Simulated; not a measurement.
## Two states of Ti2Br2ClO2

```
CELL_PARAMETERS angstrom
3.93903 0.04301 -0.06278
0.03961 3.69146 0.04560
-0.14139 0.11153 9.17579
ATOMIC_POSITIONS crystal
Ti 0.23582 0.77338 0.12429
Ti 0.71601 0.24036 0.90248
O 0.22134 0.26148 0.93975
O 0.77183 0.73497 0.06495
Br 0.28430 0.21816 0.34940
Br 0.80606 0.79100 0.67453
Cl 0.76045 0.77310 0.40147
```

The numbers come from plane-wave PAW DFT: r2SCAN, 500 eV, 5×5×2 (shifted by 0.5, 0, 0.5 steps) k points, fermi-dirac occupations (width 0.1 eV). Nothing was relaxed.

State A: Ti1 up, Ti2 down (collinear spin). State B: Ti1 up, Ti2 up (collinear spin).

Problem. Compare the two self-consistent states.

Solution. They are level within 1 meV an atom.

```csv
state,free energy (meV/atom),largest moment in a small sphere (μB),net moment (μB/cell),gap on mesh (eV),pressure (GPa),largest force (eV/Å)
A,0.9,0.68,0.15,metal,-1.8,4.52
B,0.0,0.69,1.91,metal,-1.8,4.52
```

Origin: a cell with a point defect, so it need not be a known compound. Caveats: the k mesh is coarse if the cell is a metal; atoms or cell far from equilibrium.

Of two timed runs behind this (inputs of 7 atoms), the shorter took 1.8 min of wall time and the longer 2.3 min, on one thread (processor not recorded). The program was a development build.
